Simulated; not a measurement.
SnSe₂ as a 2H monolayer was put through the program (plane waves). The cell was relaxed beforehand with r2SCAN.

The cell:
```xyz
3
Lattice="3.7599 0.0000 0.0000 -1.8800 3.2562 0.0000 0.0000 0.0000 30.5319" Properties=species:S:1:pos:R:3 pbc="T T F"
Sn    0.0000    2.1708    9.0000
Se    1.8800    1.0854   10.7045
Se    1.8800    1.0854    7.2955
```
Two periodic directions, a and b.

Abridged output:
```
scf.n_extra_bands = 4 over 23 filled bands (N_el = 46.0): the run solves 27 bands
Pseudopotential: Sn, paw, valence charge 14, recommended cutoff 500 eV (meta_gga)
Pseudopotential: Se, paw, valence charge 16, recommended cutoff 500 eV (meta_gga)
Functional definition: r2SCAN
  parameter k0 = 0.174
  parameter k1 = 0.065
  parameter a1 = 4.9479
  exchange = r2scan_x(k0 = k0, k1 = k1, a1 = a1)
  correlation = r2scan_c
Crystal: 3 atoms, lattice volume = 373.802 Å³
Basis set: ecut = 500 eV, 9435 PW (Γ)
Bands: 27, of which v1, the nominal top of the filled ones, is band 23 counted from 1 (22 counted from 0)
Symmetry: 12 space group operations
Space group: P-6m2 (ITA 187)
k-points: 19 of 144 (time reversal used)
preconditioner: auto → Resta (q_TF=auto, 1.924 Å⁻¹)  ε∞=1.7  [insulator: Δε(μ)=0.361 eV  σ=0.020 eV  ℏωp=7.7 eV]
NSCF: frozen V_eff on 4 k-points
WARN: The output density's exchange-correlation potential varies sharply where the density is thin. Do not read a vacuum level from v_tot or v_xc, or from such a field of the output density. […]
Free energy (F): -16995.233819 eV
Internal energy: -16995.233811 eV  (E = F + TS)
E sigma→0 (E₀):  -16995.233815 eV
Entropy (-TS):   -0.000008 eV (-0.003 meV/atom)
Fermi energy:    -5.772742 eV
--- Forces (eV/Å), atoms counted from 1 ---
  atom   1  Sn      0.00000      0.00000      0.00000
  atom   2  Se      0.00000      0.00000    -0.00036
  atom   3  Se      0.00000      0.00000      0.00036
--- 2D stress c σ (N/m, compression-positive) ---
        0.001887       0.000000       0.000000
        0.000000       0.001887       0.000000
        0.000000       0.000000       0.000000
  P = ½ c Tr σ = 0.0019 N/m
--- Band table (eV; the first three rows and the last of 19) ---
  k-point 0: bands = […, -12.5031, -7.7581, -6.8031, -6.8031, -5.9172, -5.9172, -5.0374, -1.6593, -1.4277, -1.4277]
  k-point 1: bands = […, -12.4932, -7.7328, -7.4599, -6.9480, -6.3258, -5.9759, -4.5864, -1.7232 (-1.7232°), -1.2631, -1.2598]
  k-point 2: bands = […, -12.4991, -8.5342, -7.8418, -7.2991, -6.9935, -6.1291, -4.2355, -2.1677, -0.9002, -0.6218]
  k-point 18: bands = […, -13.4757, -10.6106, -9.7797, -9.4201, -8.3562, -6.2686, -4.7526, -3.1525, 0.3695, 0.6386]
```

Levels at the listed points, from bands.tsv (eV from the Fermi energy, bands near the gap, counted from 0):
```tsv
# k_distance	band_18	band_19	band_20	band_21	band_22	band_23	band_24	band_25	band_26
# fermi_ev = -5.772742
# [0, 0, 0] at k_distance = 0.000000
# [0.5, 0, 0] at k_distance = 0.964808
# [0.3333333333, 0.3333333333, 0] at k_distance = 1.521840
# [0, 0.5, 0] at k_distance = 2.078872
# levels_relative_to = fermi_ev
0.000	-1.985	-1.030	-1.030	-0.144	-0.144	0.735	4.113	4.345	4.345
0.965	-4.410	-4.161	-2.590	-0.897	-0.660	0.150	2.526	4.309	5.215
1.522	-4.838	-4.007	-3.647	-2.583	-0.496	1.020	2.620	6.142	6.411
2.079	-4.410	-4.161	-2.590	-0.897	-0.660	0.150	2.526	4.309	5.215
```
In order the rows are Γ, M, K, M.

Q: What input produced it? Give the YAML.

A:
```yaml
crystal:
  # lattice and atoms as above
  periodic: [true, true, false]
kpoints:
  mp_grid: { grid: [12, 12, 1] }
  band_path:
    path:
      - [0.0, 0.0, 0.0]
      - [0.5, 0.0, 0.0]
      - [0.3333333333, 0.3333333333, 0.0]
      - [0.0, 0.5, 0.0]
    npoints: 1
hamiltonian:
  xc: r2scan
scf:
  occupations: { method: fermi_dirac, width: 0.02 }
  n_extra_bands: 4
output:
  forces: true
  stress: true
  eigenvalues: true
```
A single point prints forces and stress when the output block asks for them. A stress in N/m and a mesh with one point along c mark a sheet. Keys that only write grids to files are left aside. Keys that aren't typed take their defaults; thresholds and the kind of smearing can't be read off these lines.

Run as `dft run input.yaml --threads 2 --pin off --max-ram 20275MiB --backend cpu --events-out ev --progress --plain --runs-dir out`. Wall time 19 s on 2 threads of AMD EPYC 7R13 Processor (Zen 3), with other jobs on the host, load about 2.1 per core; peak host memory 1.5 GiB.

These are computed values for a spin-unpolarised cell that may be hypothetical; none is a measurement.

No spin-orbit coupling is included; it can move band edges with weight on the heavy atoms by tenths of an eV.
